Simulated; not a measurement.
Level of theory: DFT PBE, scalar-relativistic, plane waves, PAW. Settings: cutoff 420 eV, Γ-centred meshes spaced at most about 0.3 Å⁻¹, and about 0.25 Å⁻¹ or finer for metals (2π included), Gaussian smearing. No spin polarisation.

Temperature and zero-point effects are left out.

Question: Which of these relaxed structures of ZrAl3N4 is the lowest in energy?
A.

```
CELL_PARAMETERS angstrom
3.03129 0.00000 0.00000
0.00000 3.03129 0.00000
0.00000 0.00000 8.48839
ATOMIC_POSITIONS crystal
Zr 0.00000 0.00000 0.00000
Al 0.50000 0.50000 0.26681
Al 0.00000 0.00000 0.50000
Al 0.50000 0.50000 0.73319
N 0.00000 0.00000 0.26971
N 0.50000 0.50000 0.50000
N 0.00000 0.00000 0.73029
N 0.50000 0.50000 0.00000
```

B.

```
CELL_PARAMETERS angstrom
4.28936 0.00000 0.00000
0.00000 4.28936 0.00000
0.00000 0.00000 4.28936
ATOMIC_POSITIONS crystal
Zr 0.00000 0.00000 0.00000
Al 0.50000 0.00000 0.50000
Al 0.50000 0.50000 0.00000
Al 0.00000 0.50000 0.50000
N 0.00000 0.50000 0.00000
N 0.50000 0.50000 0.50000
N 0.00000 0.00000 0.50000
N 0.50000 0.00000 0.00000
```

Answer: A. The other, B, lies 129 meV/atom higher. Forms: A P4/mmm; B Pm-3m. Counting N atoms around Al and Zr (those within 1.25 times the shortest such distance or 1.15 times the sum of covalent radii; a plus sign parts nearer from farther groups; a slash parts the counts of unlike sites): A has Zr 6, Al 2+4/6; B has Zr 6, Al 6. Both come from invented guesses.

A magnetic state wasn't ruled out in cells without spin, among them P4/mmm, Pm-3m. Cells relaxed within their symmetry can be saddle points. Some candidate types were left out of the draw beforehand, so a known form may be missing.
